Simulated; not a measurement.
An input:

```yaml
crystal:
  lattice:
    - [5.0414183404, 0.0, 0.0]
    - [-2.5207091702, 4.3659963539, 0.0]
    - [0.0, 0.0, 3.1266006267]
  atoms:
    - { symbol: Hf, position: [1.0, 1.0, 0.0] }
    - { symbol: Hf, position: [0.3333333333, 0.6666666667, 0.5] }
    - { symbol: Hf, position: [0.6666666667, 0.3333333333, 0.5] }
hamiltonian:
  xc: rpbe
  pseudopotentials:
    kind: paw
    paw:
      Hf: "pseudopotentials/Hf.paw"
basis:
  ecutwfc: 420
  fft_grid_basis: typed
kpoints:
  mp_grid: { grid: [10, 10, 13], shift: [0, 0, 0] }
magnetization:
  spin_polarized: false
scf:
  occupations: { method: fermi_dirac, width: 0.1 }
```

and its output:

```
Engine: dft, x86_64-unknown-linux-gnu
Pseudopotentials: kind: paw
Pseudopotential: Hf, paw, valence charge 26, recommended cutoff 420 eV (normal) 
Functional definition: RPBE
  parameter kappa = 0.804
  parameter beta = 0.06672455060314922
  exchange = rpbe_x(kappa = kappa, mu = beta*pi^2/3)
  correlation = pbe_c(beta = beta)
Crystal: 3 atoms, lattice volume = 68.819 Å³
Basis set: ecut = 420 eV, 1349 PW (Γ)
Bands: 47, of which v1, the nominal top of the filled ones, is band 39 counted from 1 (38 counted from 0)
Symmetry: 24 space group operations
Space group: P6/mmm (ITA 191), of the structure as read, at distance tolerance 4.1e-5 Å
k-points: 98 of 1300
Non-local potential: Hf, projectors of the file, l = 0: 3, l = 1: 2, l = 2: 2, l = 3: 3
PAW form: soft (Blöchl's): semilocal exchange-correlation on the pseudo side does not see the compensation charge
PAW frozen core: Hf, regenerated for the run's functional, and the local potential with it (the file was generated under x = pbe(κ = 0.804, μ = 0.2195149727645171), c = pbe(β = 0.06672455060314922))
PAW one-centre angular grid: Hf, 590 points (default); XC on 64 Gauss nodes
Initial density: superposition of atomic densities (neutral atoms: chi_scale 0, normalization atom), corrected by the library's trained network
Initial wavefunctions: pseudopotential atomic-orbital guess
Functional: x = rpbe, c = pbe(β = 0.06672455060314922)
SCF iter   1: F=—  HF=-47201.291245 eV  |F-HF|=—  |Δ(HF+E_count)|=         —  Δρ=1.01e-2  dr2=2.00e-1  ethr=1.77e-3  ⟨swp⟩=4.9  Hψ=13654  notcnv=0
SCF iter   2: F=—  HF=-47201.265547 eV  |F-HF|=—  |Δ(HF+E_count)|=   2.57e-2  Δρ=4.50e-3  dr2=2.70e-2  ethr=2.56e-4  ⟨swp⟩=1.0  Hψ=5394  notcnv=0
SCF iter   3: F=—  HF=-47201.262241 eV  |F-HF|=—  |Δ(HF+E_count)|=   3.31e-3  Δρ=1.93e-3  dr2=3.96e-3  ethr=3.46e-5  ⟨swp⟩=2.0  Hψ=7131  notcnv=0
SCF iter   4: F=—  HF=-47201.260244 eV  |F-HF|=—  |Δ(HF+E_count)|=   2.00e-3  Δρ=1.16e-3  dr2=1.26e-3  ethr=5.07e-6  ⟨swp⟩=2.0  Hψ=8289  notcnv=0
SCF iter   5: F=—  HF=-47201.260254 eV  |F-HF|=—  |Δ(HF+E_count)|=   1.04e-5  Δρ=3.92e-4  dr2=9.09e-5  ethr=1.62e-6  ⟨swp⟩=2.0  Hψ=8437  notcnv=0
SCF iter   6: F=—  HF=-47201.260198 eV  |F-HF|=—  |Δ(HF+E_count)|=   5.63e-5  Δρ=1.20e-4  dr2=6.45e-6  ethr=1.17e-7  ⟨swp⟩=2.3  Hψ=8510  notcnv=0
SCF iter   7: F=—  HF=-47201.260187 eV  |F-HF|=—  |Δ(HF+E_count)|=   1.11e-5  Δρ=8.50e-5  dr2=2.71e-6  ethr=8.27e-9  ⟨swp⟩=3.0  Hψ=9209  notcnv=0
SCF iter   8: F=—  HF=-47201.260187 eV  |F-HF|=—  |Δ(HF+E_count)|=   3.33e-7  Δρ=1.81e-5  dr2=3.60e-7  ethr=3.47e-9  ⟨swp⟩=2.5  Hψ=8323  notcnv=0
SCF iter   9: F=-47201.260186 eV  HF=-47201.260186 eV  |F-HF|=8.43e-8  |Δ(HF+E_count)|=   3.33e-7  Δρ=7.13e-6  dr2=4.24e-8  ethr=1.28e-10  ⟨swp⟩=4.1  Hψ=13431  notcnv=0
SCF 1 converged in 9 iterations: F = -47201.260186 eV  dr2 = 4.24e-8
SCF converged after 9 iterations
Free energy (F): -47201.260186 eV
Harris-Foulkes:  -47201.260186 eV  (|F-HF|=8.43e-8)
Internal energy: -47201.171711 eV  (E = F + TS)
E sigma→0 (E₀):  -47201.215949 eV
Entropy (-TS):   -0.088475 eV (-29.492 meV/atom)
Fermi energy:    19.273228 eV
--- Per-component energies (eV) ---
  E_band       = 64.682298
  E_kinetic    = 1269.987457
  E_local      = -15454.239000  (includes V_loc(G=0)·N_el)
  E_nonlocal   = -3738.460223
  E_hartree    = 7256.395181
  E_xc         = -900.674605
  E_vxc        = -796.933625  (∫ρ·V_xc dr)
  E_paw        = -20818.667979  (= ΣΔE_a)
  E_vpaw       = 4271.536349  (= ΣTr[D̂ρ^β])
  E_aug_tail   = -0.000004  (compensation charges beyond the density's cutoff)
  E_ewald      = -14814.954608
  E_core_change = -0.557931  (= ΣΔE_core)
  E_smearing   = -0.088475  (= −TS)
  E_closure    = 0.000000  (closes the sum)
  Σ components = -47201.260186   (vs F -47201.260186, Δ=0.00e0)
```

Cost: the run behind this (3 atoms in its input) needed 9.4 s (wall time) on 2 threads of AMD EPYC 7R43 (Zen 3). The host was shared, so the time is rough. The program was a development build.
